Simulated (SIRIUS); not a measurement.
# YN (P-6m2) in SIRIUS: a series of runs, part 2 of 2

SIRIUS 7.10.0. Earlier steps stand in the parts before.

## (4) Single point, PBE

The input, sirius.json:

```json
{
  "control": {
    "processing_unit": "cpu",
    "verbosity": 2,
    "num_bands_to_print": 15,
    "print_forces": true,
    "print_stress": true
  },
  "parameters": {
    "electronic_structure_method": "pseudopotential",
    "xc_functionals": ["XC_GGA_X_PBE", "XC_GGA_C_PBE"],
    "gk_cutoff": 9.2,
    "pw_cutoff": 18.4,
    "ngridk": [8, 8, 8],
    "shiftk": [0, 0, 0],
    "smearing": "fermi_dirac",
    "smearing_width": 0.0018374661,
    "num_bands": 15,
    "num_mag_dims": 0,
    "num_dft_iter": 100,
    "energy_tol": 1e-08,
    "density_tol": 1e-06
  },
  "iterative_solver": {
    "type": "davidson",
    "min_tolerance": 1e-09,
    "tolerance_scale": [0.1, 0.25]
  },
  "mixer": {
    "type": "anderson",
    "beta": 0.7,
    "max_history": 8
  },
  "settings": {
    "tol_ne": 1e-10,
    "pseudo_grid_cutoff": 6.5
  },
  "unit_cell": {
    "lattice_vectors": [
      [6.339823278246, 0.0, 0.0],
      [-3.169902190492, 5.49044807701, 0.0],
      [0.0, 0.0, 5.768804735168]
    ],
    "atom_coordinate_units": "lattice",
    "atom_types": ["Y", "N"],
    "atom_files": {
      "Y": "Y.json",
      "N": "N.json"
    },
    "atoms": {
      "Y": [
        [0.66667, 0.33333, 0.0]
      ],
      "N": [
        [0.33333, 0.66667, 0.5]
      ]
    }
  }
}
```

Potentials or basis: PseudoDojo 0.4 PBE stringent (scalar relativistic).

The run is started by

```
$ upf_to_json Y.upf
$ upf_to_json N.upf
$ OMP_NUM_THREADS=1 sirius.scf --input=sirius.json --output=out.json --task=0
```

It took 2.5 min on 1 thread of Arm Neoverse V1, shared host; peak memory 0.77 GiB.

It converged, with:

```
Free energy            : -1394.9650 eV
Pressure               : 0.0 GPa
Band gap on the k mesh : 0.11 eV
```

A k mesh can miss the band edges. Expect the measured gap to be larger: semilocal functionals such as PBE lack the derivative discontinuity.

## (5) Single point, PBE

Changes to sirius.json since step 4:

```diff
@@ -11,4 +11,4 @@
     "xc_functionals": ["XC_GGA_X_PBE", "XC_GGA_C_PBE"],
-    "gk_cutoff": 9.2,
-    "pw_cutoff": 18.4,
+    "gk_cutoff": 9.6,
+    "pw_cutoff": 19.2,
     "ngridk": [8, 8, 8],
```

Potentials or basis: in-house norm-conserving set, PBE (scalar relativistic).

The run is started by

```
$ upf_to_json Y.upf
$ upf_to_json N.upf
$ OMP_NUM_THREADS=1 sirius.scf --input=sirius.json --output=out.json --task=0
```

Run time: 3.6 min. Hardware: 1 thread of Arm Neoverse V1, shared host; peak memory 0.88 GiB.

Results (log left out):

* Free energy: -1406.9250 eV
* Pressure: 0.1 GPa
* Band gap on the k mesh: 0.12 eV

## (6) Single point, PBE

Changes to sirius.json since step 5:

```diff
@@ -11,4 +11,4 @@
     "xc_functionals": ["XC_GGA_X_PBE", "XC_GGA_C_PBE"],
-    "gk_cutoff": 9.6,
-    "pw_cutoff": 19.2,
+    "gk_cutoff": 9.2,
+    "pw_cutoff": 18.4,
     "ngridk": [8, 8, 8],
```

Potentials or basis: SPMS 1.0 PBE (norm-conserving).

The run is started by

```
$ upf_to_json 39_Y_11_2.1_2.4_pbe_n_v1.0.upf
$ upf_to_json 07_N_5_1.2_1.4_pbe_n_v1.0.upf
$ OMP_NUM_THREADS=1 sirius.scf --input=sirius.json --output=out.json --task=0
```

Standard output:

```text
[info] SIRIUS version : 7.10.0
[info] number of MPI ranks           : 1
[info] MPI grid                      : 1 1
[info] maximum number of OMP threads : 1
[fft] FFT context for density and potential
[fft] =====================================
[fft]   comm size                             : 1
[fft]   plane wave cutoff                     : 18.4
[fft]   grid size                             : 40 40 36   total : 57600
[fft]   grid limits                           : -19 20   -19 20   -17 18
[fft]   number of G-vectors within the cutoff : 10538
[fft]   local number of G-vectors             : 10538
[fft]   number of G-shells                    : 5510
[fft] FFT context for coarse grid
[fft] =====================================
[fft]   comm size                             : 1
[fft]   plane wave cutoff                     : 18.4
[fft]   grid size                             : 40 40 36   total : 57600
[fft]   grid limits                           : -19 20   -19 20   -17 18
[fft]   number of G-vectors within the cutoff : 10538
[fft]   local number of G-vectors             : 10538
[fft]   number of G-shells                    : 5510
[unit cell] lattice vectors
[unit cell]   a1 :       6.3398232782      0.0000000000      0.0000000000
[unit cell]   a2 :      -3.1699021905      5.4904480770      0.0000000000
[unit cell]   a3 :       0.0000000000      0.0000000000      5.7688047352
[unit cell] reciprocal lattice vectors
[unit cell]   b1 :       0.9910663171      0.5721906929     -0.0000000000
[unit cell]   b2 :       0.0000000000      1.1443847968      0.0000000000
[unit cell]   b3 :       0.0000000000     -0.0000000000      1.0891658837
[unit cell] unit cell volume :       200.80326960 [a.u.^3]
[unit cell] 1/sqrt(omega)    :         0.07056911
[unit cell] MT volume        :         0.00000000 ( 0.00%)
[unit cell] IT volume        :       200.80326960 (100.00%)
[unit cell] number of atom types : 2
[... 390 lines left out ...]
[ground_state]     0.540874-6443.843766    0.000000
[ground_state]     0.000000    0.000000  209.262482
[ground_state] === stress_xc ===
[ground_state]  -648.520988   -0.001207    0.000000
[ground_state]    -0.001207 -648.522412    0.000000
[ground_state]     0.000000    0.000000 -659.374490
[ground_state] === stress_core ===
[ground_state]  5118.145666    0.000125    0.000000
[ground_state]     0.000125 5118.145797    0.000000
[ground_state]     0.000000    0.000000 5119.166697
[ground_state] === stress_nonloc ===
[ground_state]   245.381335    0.003126    0.000000
[ground_state]     0.003126  245.385232    0.000000
[ground_state]     0.000000    0.000000  247.330621
[ground_state] === stress_us_nl ===
[ground_state]   245.381335    0.003126    0.000000
[ground_state]     0.003126  245.385232    0.000000
[ground_state]     0.000000    0.000000  247.330621
[ground_state] === stress_total ===
[ground_state]    -3.267879    0.001930    0.000000
[ground_state]     0.001930   -3.267315    0.000000
[ground_state]     0.000000    0.000000   -4.482730
[ground_state] ==== total Forces in Ha/bohr =====
[ground_state] atom:    0, force:      -0.0000020      0.0000012      0.0000000
[ground_state] atom:    1, force:       0.0000017     -0.0000010      0.0000000
[ground_state] ==== ultrasoft contribution from Qij =====
[ground_state] atom:    0, force:       0.0000000      0.0000000      0.0000000
[ground_state] atom:    1, force:       0.0000000      0.0000000      0.0000000
[ground_state] ==== non-local contribution from Beta-projector =====
[ground_state] atom:    0, force:      -0.0000022      0.0000015      0.0000000
[ground_state] atom:    1, force:       0.0000072     -0.0000039      0.0000000
[ground_state] ==== contribution from local potential =====
[ground_state] atom:    0, force:       0.0000560     -0.0000363      0.0000000
[ground_state] atom:    1, force:      -0.0000605      0.0000385      0.0000000
[ground_state] ==== contribution from core density =====
[ground_state] atom:    0, force:      -0.0000002      0.0000001      0.0000000
[ground_state] atom:    1, force:      -0.0000004      0.0000003      0.0000000
[ground_state] ==== Ewald forces from ions =====
[ground_state] atom:    0, force:      -0.0000555      0.0000358      0.0000000
[ground_state] atom:    1, force:       0.0000555     -0.0000358      0.0000000
[~DFT_ground_state] local op. applied: 74466
[~DFT_ground_state] evp. work count: 20860.2
[~DFT_ground_state] number of iterative solver steps: 5940
```

Run time: 2.3 min. Hardware: 1 thread of Arm Neoverse V1, shared host; peak memory 0.81 GiB.

Results:

| Item | Value |
| --- | --- |
| Free energy | -1404.3473 eV |
| Pressure | 0.4 GPa |
| Band gap on the k mesh | 0.13 eV |

Stress tensor (GPa, compression positive):
```
0.33 0.00 0.00
0.00 0.33 0.00
0.00 0.00 0.45
```

## (7) Overview

```tsv
potentials or basis	cutoff (eV)	radial cutoff for the potentials' integrals	gap on the mesh (eV)	pressure (GPa)
PseudoDojo 0.4.1 PBE standard (scalar relativistic)	1152	6.5 bohr	0.11	0.0
GBRV 1.5 PBE (ultrasoft)	557	-	0.11	-0.1
PseudoDojo 0.4 PBE stringent (scalar relativistic)	1152	6.5 bohr	0.11	0.0
in-house norm-conserving set, PBE (scalar relativistic)	1254	6.5 bohr	0.12	0.1
SPMS 1.0 PBE (norm-conserving)	1152	6.5 bohr	0.13	0.4
```

Alike in all rows: task single point; level PBE; no spin polarisation; cell as given; k mesh 8 × 8 × 8; smearing fermi-dirac 0.05 eV.

Absolute energies hang on the potentials; compare differences alone.
